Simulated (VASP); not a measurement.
Wanted: the native input for a VASP 6.6.1 run.

```
Task                   : single point
Functional             : PBEsol
Potentials or basis    : VASP PAW PBE potentials, release 64 (Os)
Cutoff                 : 520 eV
k mesh                 : 6 × 6 × 4
Occupations            : gaussian, width 0.1 eV
Spin                   : no spin polarisation
Dipole correction      : no
Further INCAR settings : ALGO = Normal; EDIFF = 1e-06; NBANDS = 19
```

The structure of Os lies in POSCAR:

```
Os
1.0
    3.5303613409      0.0000000000      0.0000000000
   -1.7651806705      3.0573826058      0.0000000000
    0.0000000000      0.0000000000      4.0053131196
Os
3
Direct
    0.2254000000      0.0000000000      0.3333333333
    0.0000000000      0.2254000000      0.6666666667
    0.7746000000      0.7746000000      0.0000000000
```

The cell was built by a generator and needn't be a form met in nature.

The input as run:

INCAR

```
PREC = Accurate
ENCUT = 520
EDIFF = 1E-6
ISMEAR = 0
SIGMA = 0.1
LREAL = F
LASPH = T
NELM = 100
ALGO = Normal
ISIF = 2
LWAVE = F
LCHARG = T
GGA = PS
LELF = T
LVHAR = T
NBANDS = 19
```

KPOINTS

```
regular mesh
0
Gamma
  6 6 4
```

Potentials or basis: VASP PAW PBE potentials, release 64 (Os).

The run is started by

```bash
$ cat potpaw_PBE.64/Os/POTCAR > POTCAR
$ mpirun -np 1 vasp_std > vasp.out
```

It gave:

```json
{
 "Pressure": "162.5 GPa",
 "Largest force": "25.485 eV/Å",
 "Band gap on the k mesh": "none (metal or under the smearing width)"
}
```

Caveat: the k mesh is coarse (spacing up to 0.39 Å⁻¹), so the values aren't converged; the pressure on the cell as given is tens of GPa; the PAW data sets were made with another functional, which shifts forces and pressure a little.

It took 12 s on 1 thread of Intel(R) Xeon(R) Platinum 8488C (Sapphire Rapids), with other jobs on the host, peak memory 0.16 GiB.
